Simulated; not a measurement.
# ThSb in the CuPt-type structure

The computed numbers are results of r²SCAN, scalar-relativistic (no spin polarisation) in a plane-wave PAW code at 500 eV, Γ-centred 10×10×10 mesh, 0.05 eV Gaussian smearing. The datasets are the program's generated set soft_2.

```xyz
2
Lattice="2.2565 1.3028 3.6693 -2.2565 1.3028 3.6693 0.0000 -2.6056 3.6693" Properties=species:S:1:pos:R:3 pbc="T T T"
Th    0.0000    0.0000    5.5039
Sb    0.0000    0.0000    0.0000
```

This is a trial structure: such lanthanide and actinide compounds mostly take the rock-salt structure.

The cell above was scaled in volume, and shape and atoms were relaxed at each volume within its symmetry. Energies are counted from the cell above.

Cell and atoms are those of this level's equilibrium.

| V (Å³/atom) | ΔE (meV/atom) | P (GPa) |
| --- | --- | --- |
| 31.07 | 14.9 | 3.8 |
| 31.71 | 3.7 | 1.8 |
| 32.36 | 0.0 | 0.1 |
| 33.01 | 3.0 | -1.5 |
| 33.65 | 12.2 | -2.9 |
| 34.63 | 35.9 | -4.8 |

(1) What do the points give for the equilibrium volume, the bulk modulus and its pressure derivative (third-order Birch–Murnaghan)?

Answer:

(1) V0 = 32.38 Å³/atom, B0 = 83 GPa, B0′ = 4.4.

B0·V0 = 83.3 GPa × 32.38 Å³ = 16.84 eV/atom sets the scale: near the minimum ΔE ≈ ½ B0 V0 x², with x = V/V0 − 1, and a pressure of 0.8 GPa squeezes the volume by about 1 %. At the ends of the curve: x = −4.1 % predicts 13.9 meV/atom and the run gives 14.9; x = +6.9 % predicts 40.5 meV/atom and the run gives 35.9. The curve is steeper than the parabola on the compressed side and flatter on the expanded side: the bulk modulus rises with pressure.

Scalar-relativistic only: spin–orbit splittings of the heavy atoms' levels are missing. The cell is a metal with an odd number of electrons, and spin polarisation wasn't tried.

Wall time of the runs with 2 atoms in the input, where recorded: r2SCAN fixed-volume relaxation (5 runs), 12 s each; r2SCAN single point, 19 s. They ran on 2 threads (processor not recorded). The times give a sense of scale, and aren't a controlled comparison. The program was a development build.
